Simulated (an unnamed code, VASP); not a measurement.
**Si in VASP and in the unnamed code**

```
CELL_PARAMETERS angstrom
3.19539 0.00000 0.00000
-0.67653 4.15873 0.00000
-1.53481 0.08737 3.59190
ATOMIC_POSITIONS crystal
Si 0.54189 0.28450 0.88543
Si 0.65267 0.48249 0.21583
```

Alike in both runs: task relaxation of cell and atoms; functional PBE; k mesh 6 × 4 × 6; occupations gaussian, width 0.1 eV; no spin polarisation.

|  | VASP | unnamed code |
| --- | --- | --- |
| version | VASP 6.6.1 | unnamed code |
| potentials or method | VASP PAW PBE potentials, release 64 (Si) | scalar-relativistic, plane waves, PAW |
| plane-wave cutoff (eV) | 600 | 420 |
| valence electrons in the cell | 8 | 8 |

```tsv
	VASP	unnamed code	unnamed code less VASP
gap on the k mesh at the Fermi level, each at its own relaxed structure (eV)	none	0.64	-
relaxed volume (Å³/atom)	15.22	20.48	+5.266
relaxed cell length with the largest relative difference (Å)	2.583	3.866	+1.2837
energy change over the relaxation (meV/atom)	-6048	-6467	-418.9
```

A gap of «none» marks a metal or a gap that the smearing closes. One of these differences is far larger than is usual between the two programs; its cause wasn't traced.

Caveats: the k mesh is coarse (spacing up to 0.38 Å⁻¹), so the values aren't converged; the volume moved by over 15 %.
